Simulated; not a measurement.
## A trial form of Al₂InN₃

All numbers below come from DFT PBE, scalar-relativistic, plane waves, PAW. Cutoff 420 eV, Gaussian smearing, Γ-centred meshes. Cell and atoms relax first on a coarse mesh, the cell is then made exact in the group found at 0.06 to 0.08 Å, and last on a converged mesh; the steps can't lower the symmetry of their start. No spin polarisation.

The guess for Al₂InN₃ was proposed by analogy with related compounds (P6_3mc, No. 186). Its size is a guess.

```
Al In N
1.0
     3.36000    0.00000    0.00000
    -1.68000    2.90985    0.00000
     0.00000    0.00000   16.30000
Al In N
4 2 6
Direct
  0.66667 0.33333 0.50000
  0.66670 0.33336 0.16670
  0.33333 0.66667 0.00000
  0.33334 0.66670 0.66670
  0.33333 0.66667 0.33330
  0.66667 0.33333 0.83330
  0.66667 0.33333 0.62500
  0.66670 0.33336 0.29170
  0.33333 0.66667 0.45830
  0.33333 0.66667 0.12500
  0.33334 0.66670 0.79170
  0.66667 0.33333 0.95830
```

The zero of energy is the elements' standard structures at the same level (N₂ as a molecule); no fitted shifts are applied.

Task: What does it relax into?

Result: The symmetry stays P6_3mc (No. 186). The volume per atom shrinks by 7.0 %, from 13.3 to 12.4 Å³. The shortest distance goes from 2.04 Å (Al–N and In–N) to 1.88 Å (Al–N). Conventional cell: a = 3.265 Å, c = 16.052 Å. Al on its first site has 4 N at 1.90–1.97 Å; around Al on its second site lie 4 N at 1.88–1.97 Å; In is surrounded by 4 N at 2.09–2.21 Å; N on its first site is surrounded by 4 Al at 1.90–1.97 Å; N on its second site has 1 Al at 1.88 Å and 3 In at 2.09 Å; 1 more site not described.

Space group P6_3mc (No. 186). a = 3.265 Å, b = 3.265 Å, c = 16.052 Å, α = 90.00°, β = 90.00°, γ = 120.00°
| atom | site | symmetry | x | y | z |
| --- | --- | --- | --- | --- | --- |
| Al | 2b | 3m. | 0.6667 | 0.3333 | 0.5066 |
| Al | 2b | 3m. | 0.6667 | 0.3333 | 0.1603 |
| In | 2b | 3m. | 0.3333 | 0.6667 | 0.3341 |
| N | 2b | 3m. | 0.6667 | 0.3333 | 0.6248 |
| N | 2b | 3m. | 0.6667 | 0.3333 | 0.2774 |
| N | 2b | 3m. | 0.3333 | 0.6667 | 0.4718 |

Task: How does it come out in energy, and is it a metal?

Result: The formation energy is −0.762 eV/atom and the gap on the 12×12×2 mesh of the 12-atom cell is 1.23 eV.

The last run used Gaussian smearing of 0.02 eV. Kohn–Sham gaps at this level usually fall short of measured ones. A structure relaxed within its symmetry needn't be a true minimum. Another cell of the same search, in Cmc2_1, lies 99 meV/atom lower, so this cell isn't the stable form at this level.

Run times: 3 of the runs behind this (PBE cell relaxation; inputs of 12 atoms) took 38 s to 3 min of wall time each, on one thread of Intel Xeon at 2.5 GHz (Skylake/Cascade Lake). Launch command: `dft run input.yaml --threads 1 --pin off --max-ram 2560MiB --backend cpu --events-out ev --progress --plain --runs-dir out`. The hosts were shared with other jobs. The program was a development build.
